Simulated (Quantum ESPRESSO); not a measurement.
Runs of Quantum ESPRESSO 7.5 on TePd. It takes space group Pm-3m (No. 221, cubic). Conventional cell: a = 3.631 Å, b = 3.631 Å, c = 3.631 Å, α = 90.00°, β = 90.00°, γ = 90.00°. Pd (site symmetry m-3m) is surrounded by 8 Te at 3.14 Å. Around Te (site symmetry m-3m) lie 8 Pd at 3.14 Å. Measurements of this composition are mostly on another form, of space group No. 194.

```csv
level,form of the LDA correlation,gap on the mesh (eV),pressure (GPa),moment (μB)
PBEsol+U,-,none,-14.2,(a)
RPBE+U,-,none,(b),0.02
PW91+U,-,none,-10.0,0.00
revPBE+U,-,none,-8.5,0.02
LDA+U,PZ81,none,-16.1,0.00
```

Alike in all rows: task single point; potentials or basis unnamed-code NC SR PBE; spin collinear, ferromagnetic start; Pd d U = 4 eV; cell as given; k mesh 5 × 5 × 5; cutoff (eV) 1116; smearing gaussian 0.05 eV.

Task: Estimate the missing entries.

Result: (a) 0.01; (b) -8.0.

Caveats: the potentials were made for another functional, which shifts forces and pressure; the U is typed as a test and isn't derived for this compound.

A k mesh can miss the band edges, and the runs leave out spin-orbit coupling on Pd, Te.

A gap of «none» marks a metal or a gap under the smearing width.

Wall times with 2 atoms in the input: RPBE+U single point, 21 s; revPBE+U single point, 21 s; LDA+U single point, 26 s; PBEsol+U single point, 30 s; PW91+U single point, 30 s. They ran on 2 MPI ranks of Intel Xeon at 2.7 GHz. This isn't a like-for-like benchmark. The hosts were shared with other jobs.
